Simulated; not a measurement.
# Na2S (antifluorite) under strain

Na2S in the antifluorite structure, relaxed with r2SCAN in a PAW code. It is cubic, Fm-3m (No. 225); a = 6.511 Å in the conventional setting, 23.00 Å³ an atom. Around S lie 8 Na at 2.82 Å; around Na lie 4 S at 2.82 Å.

The axes x, y and z are those of this cell:
```xyz
3
Lattice="0.0000 3.2554 3.2554 3.2554 0.0000 3.2554 3.2554 3.2554 0.0000" Properties=species:S:1:pos:R:3 pbc="T T T"
S     0.0000    0.0000    0.0000
Na    1.6277    1.6277    1.6277
Na    4.8831    4.8831    4.8831
```

Unstrained: PBE gives a direct gap of 2.534 eV at Γ. The r2SCAN gap is direct at Γ: 3.088 eV. HSE06 gives a direct gap of 3.526 eV at Γ. Meshes: PBE 8×8×8, r2SCAN 8×8×8, HSE06 6×6×6. Strains are changes of length per length, and xy shears are angles. After each strain the atoms were relaxed again with r2SCAN within the symmetry that the strain leaves, so tilts or polar shifts that break it weren't tested; points keep the names that they have in the unstrained zone. No spin polarisation and no zero-point or thermal motion.

Changes of the least gap in eV (an overlap counts as a negative gap):
```
                                                                    strain  volume change (%)  space group     PBE  r2SCAN   HSE06  energy rise, r2SCAN (meV/atom)
                              xy shear, engineering strain (angle) -4.59 %               -0.1         Immm  -0.074  -0.078  -0.074                             2.9
epitaxial -3.09 % in the plane normal to [111], free normal strain +2.06 %               -4.1         R-3m  +0.067  +0.071  +0.081                             9.3
                                         isotropic -4.95 % on every length              -14.1        Fm-3m  +0.550  +0.579  +0.606                            57.8
```

Xy shear, engineering strain (angle) -4.59 %. HSE06: the gap goes from 3.526 to 3.452 eV (-0.074 eV); with r2SCAN the top three valence levels at Γ, degenerate before, become 1+1+1 from the top over 128 meV. Stress change with r2SCAN, compression positive: xx +0.03, yy +0.03, zz +0.05, xy +0.89 GPa.

Epitaxial -3.09 % in the plane normal to [111], free normal strain +2.06 %. HSE06: the gap goes from 3.526 to 3.607 eV (+0.081 eV); with r2SCAN the top three valence levels at Γ, degenerate before, become 2+1 from the top over 167 meV. Stress change with r2SCAN, compression positive: xx +1.46, yy +1.46, zz +1.46, xy -0.73, xz -0.73, yz -0.73 GPa.

Isotropic -4.95 % on every length. HSE06: the gap goes from 3.526 to 4.132 eV (+0.606 eV). Stress change with r2SCAN, compression positive: xx +6.50, yy +6.50, zz +6.50 GPa. For HSE06, dE_g/d ln V = -4.0 eV over this step.

The meshes of the hybrids are coarse, so their gaps aren't converged to the digits shown.

The splittings at Γ are without spin-orbit coupling, which regroups them where it is of like size or larger.

Wall-clock times with 3 atoms in the input: PBE single point (4 runs), 0.65 to 2.5 s each; r2SCAN single point (4 runs), 1.6 to 9.8 s each; HSE06 single point (4 runs), 24 s to 1.9 min each. They ran on 2 to 4 threads (processor not recorded). Each time covers all that its run computed. The program was a development build.
